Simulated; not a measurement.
K, dhcp: geometry optimisation

The calculation used DFT, RPBE, plane waves (420 eV) with PAW, scalar-relativistic. (PAW data from PBE, frozen cores regenerated.)

k-point mesh 8×8×2, Fermi-Dirac smearing 0.1 eV, no spin polarisation. Cell and atoms relax.

Starting structure:

```yaml
crystal:
  lattice:
    - [4.65494, 0.00000, 0.00000]
    - [-2.32747, 4.03130, 0.00000]
    - [0.00000, 0.00000, 15.20303]
  atoms:
    - { symbol: K, position: [0.00000, 0.00000, 0.00000] }
    - { symbol: K, position: [0.00000, 0.00000, 0.50000] }
    - { symbol: K, position: [0.33333, 0.66667, 0.25000] }
    - { symbol: K, position: [0.66667, 0.33333, 0.75000] }
```

The pressure at the start is 0.5 GPa. By how much does the volume change?

From 71.32 to 80.76 Å³ per atom, 13.2 %. The final cell has a = 4.853 Å, c = 15.837 Å (c/a = 3.263).

How much energy does the relaxation gain?

13.3 meV per atom.

Path of the relaxation (the plane waves are chosen anew near the end, which can shift the energy a little):

| step | E − E(final) (meV/atom) | V (Å³/atom) | P (GPa) | max force (eV/Å) |
| --- | --- | --- | --- | --- |
| 0 | 13.32 | 71.323 | 0.49 | 0.000 |
| 1 | 9.83 | 72.568 | 0.41 | 0.000 |
| 2 | 0.23 | 79.649 | 0.05 | 0.000 |
| 3 | 0.04 | 80.757 | 0.01 | 0.000 |
| 4 | 0.00 | 80.757 | 0.01 | 0.000 |

Run time: the RPBE relaxation behind this (4 atoms in its input) took 14 s of wall time on 2 threads of Arm Neoverse V1. The host was shared, so the time is rough. The program was a development build.
